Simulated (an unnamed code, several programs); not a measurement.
MgMg2Sb2 built on the CaAl2Si2 prototype, relaxed with r2SCAN in the unnamed code (plane waves, PAW): it is trigonal, P-3m1 (No. 164); conventional cell a = 4.570 Å, c = 7.240 Å, 26.19 Å³ an atom. Mg has 6 Sb at 3.12 Å; Mg has 4 Sb at 2.82–2.93 Å; Sb has 7 Mg at 2.82–3.12 Å. The cell was then scaled with its shape and fractional coordinates held, which makes it stiffer than a relaxed compression. The calculation is spin-unpolarised, and the structure need not be a phase that has been made.

```tsv
V (Å³/atom)	E (meV/atom)
24.614	15.76
25.400	3.71
26.186	0.00
27.757	13.00
```

**Question.** Pass a cubic E = c₀ + c₁u + c₂u² + c₃u³, with u = V − 25.989 Å³, through these points.

**Answer.** c₀ = 0.21, c₁ = -2.241, c₂ = 6.055, c₃ = -0.3934 (meV and Å³).

**Question.** Where is the minimum, and what bulk modulus follows?

**Answer.** dE/du = 0 at u = +0.188, so V₀ = 26.18 Å³. B = V₀ d²E/dV² = 26.18 × (2c₂ + 6c₃u) = 26.18 × 11.664 = 305 meV/Å³, and 1 meV/Å³ is 0.16022 GPa: 49 GPa. A third-order Birch-Murnaghan fit to all five points gives 26.18 Å³ and 49 GPa.

**Question.** Predict the energy and the pressure at the withheld volume, 26.971 Å³.

**Answer.** With u = +0.982: E ≈ 3.48 meV and P = −dE/dV ≈ -1.36 GPa. The run gives 3.43 meV and, from its stress, -1.36 GPa.

Cost: 5 of the runs behind this (r2SCAN single point; inputs of 5 atoms) needed 6.2 to 6.6 s of wall time each (median 6.4 s), on 2 threads of Arm Neoverse V2. Launch command: `dft run input.yaml --threads 2 --pin off --max-ram 3686MiB --backend cpu --events-out ev --progress --plain --runs-dir out`. The hosts were shared with other jobs. The unnamed code was a development build.
